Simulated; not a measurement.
# Cs3Bi: the cell at several levels of theory

One table from this session's results is given with a row withheld; the runs are named, their logs left out.

Code: an electronic-structure code. PAW datasets, plane waves, zero pressure. All values are calculated for a non-magnetic cell, which may be hypothetical.

### The system as given

Space group Fm-3m (No. 225), cubic; a = 9.237 Å in the conventional setting, 49.26 Å³ an atom. Cs has 4 Cs at 4.00 Å and 4 Bi at 4.00 Å; Cs has 8 Cs at 4.00 Å; Bi has 8 Cs at 4.00 Å.

The structure in full:

```cif
data_structure
_symmetry_space_group_name_H-M 'P 1'
_symmetry_Int_Tables_number 1
_cell_length_a 6.5316
_cell_length_b 6.5316
_cell_length_c 6.5316
_cell_angle_alpha 60.000
_cell_angle_beta 60.000
_cell_angle_gamma 60.000
_cell_volume 197.03
loop_
_atom_site_label
_atom_site_type_symbol
_atom_site_fract_x
_atom_site_fract_y
_atom_site_fract_z
_atom_site_occupancy
Cs1 Cs 0.25000 0.25000 0.25000 1
Cs2 Cs 0.75000 0.75000 0.75000 1
Cs3 Cs 0.50000 0.50000 0.50000 1
Bi1 Bi 0.00000 0.00000 0.00000 1
```

The first run:

Contents of input.yaml:

```yaml
crystal:
  lattice:
    - [0.0, 4.6185307989, 4.6185307989]
    - [4.6185307989, 0.0, 4.6185307989]
    - [4.6185307989, 4.6185307989, 0.0]
  atoms:
    - { symbol: Cs, position: [0.25, 0.25, 0.25] }
    - { symbol: Cs, position: [0.75, 0.75, 0.75] }
    - { symbol: Cs, position: [0.5, 0.5, 0.5] }
    - { symbol: Bi, position: [0.0, 0.0, 0.0] }
kpoints:
  mp_grid: { grid: [4, 4, 4] }
hamiltonian:
  xc: pbe
scf:
  occupations: { method: fermi_dirac, width: 0.02 }
relax:
  f_tol: 0.005
  cell: {}
```

Run with:

```sh
$ dft run input.yaml --threads 2 --pin off --max-ram 2211MiB --backend cpu --events-out ev --progress --plain --runs-dir out
```

Steps of the session up to this table: Relaxation with PBE; Relaxing with r2SCAN; PBEsol: cell and atoms; LDA: cell and atoms; Relaxing with HSE06.

One of the session's tables, all rows but one given; the rest of the session is left out.

```
 level  a (Å)  volume (Å³/atom)
   PBE  9.507            53.701
r2SCAN  9.360            51.259
PBEsol      ?                 ?
   LDA  8.950            44.807
 HSE06  9.416            52.170
```

Estimate the missing values for PBEsol.

The run gave: a (Å): 9.181; volume (Å³/atom): 48.362. In the column «a (Å)» it lies between LDA (8.950) and r2SCAN (9.360).

The first relaxation changed the volume by +9.0 % from the start. The volume runs from LDA (least) to PBE (most), a spread of 19.9 %, or 6.2 % in length if all axes shared it alike.

Wall times with 4 atoms in the input: PBE relaxation, 3.9 s; LDA relaxation, 4.2 s; PBEsol relaxation, 4.6 s; r2SCAN relaxation, 8.9 s; HSE06 relaxation, 2.5 min. They ran on 2 threads of Intel Xeon 6975P-C (Granite Rapids). The times give a sense of scale, and aren't a controlled comparison. The hosts were shared, so the times are rough. The program was a development build.
